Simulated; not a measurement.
This MoWSe4 structure is the end of a relaxation. The cell was found from a structure generator's guess, not taken from experiment.

Method: DFT PBE, scalar-relativistic, plane waves, PAW. Cutoff 420 eV, Γ-centred mesh, Gaussian smearing, no spin polarisation.

```cif
data_structure
_symmetry_space_group_name_H-M 'P 1'
_symmetry_Int_Tables_number 1
_cell_length_a 3.3201
_cell_length_b 3.3201
_cell_length_c 16.8136
_cell_angle_alpha 90.000
_cell_angle_beta 90.000
_cell_angle_gamma 120.000
_cell_volume 160.51
loop_
_atom_site_label
_atom_site_type_symbol
_atom_site_fract_x
_atom_site_fract_y
_atom_site_fract_z
_atom_site_occupancy
Mo1 Mo 0.00000 0.00000 0.00000 1
W1 W 0.00000 0.00000 0.50000 1
Se1 Se 0.33333 0.66667 0.09927 1
Se2 Se 0.33333 0.66667 0.59983 1
Se3 Se 0.33333 0.66667 0.40017 1
Se4 Se 0.33333 0.66667 0.90073 1
```

Energies over the elements count from the elements' standard structures at the same level, with no fitted energy shifts.

Question: Find its symmetry and describe it.

Answer: P-6m2 (No. 187). Conventional cell: a = 3.320 Å, c = 16.814 Å. Mo has 6 Se at 2.54 Å; around W lie 6 Se at 2.55 Å; Se on its first site is surrounded by 3 Mo at 2.54 Å; Se on its second site has 3 W at 2.55 Å.

Question: What is its formation energy per atom?

Answer: −0.621 eV/atom. A negative formation energy is needed for stability but isn't enough: competing phases decide.

Question: Is it a metal?

Answer: No, the gap on the 12×12×2 mesh is 1.22 eV.

The last run used a 12×12×2 mesh (in the run's order of axes) for its 6-atom cell and Gaussian smearing of 0.02 eV. No dispersion correction is applied, so the spacing and binding between layers, chains or molecules are poorly described. Spin–orbit coupling, which can matter for W, is left out. Kohn–Sham gaps at this level usually fall short of measured ones. The reference form of Se is held partly by dispersion forces, which this level lacks. A structure relaxed within its symmetry needn't be a true minimum.

Wall times with 6 atoms in the input, where recorded: PBE single point, 2.8 s; PBE cell relaxation, 26 s. They ran on 4 threads of Intel Xeon Platinum 8259CL (Skylake/Cascade Lake). Launch command: `dft run input.yaml --threads 4 --pin off --max-ram 8192MiB --backend cpu --events-out ev --progress --plain --runs-dir out`. Each time covers all that its run computed. The hosts were shared, so the times are rough. The program was a development build.
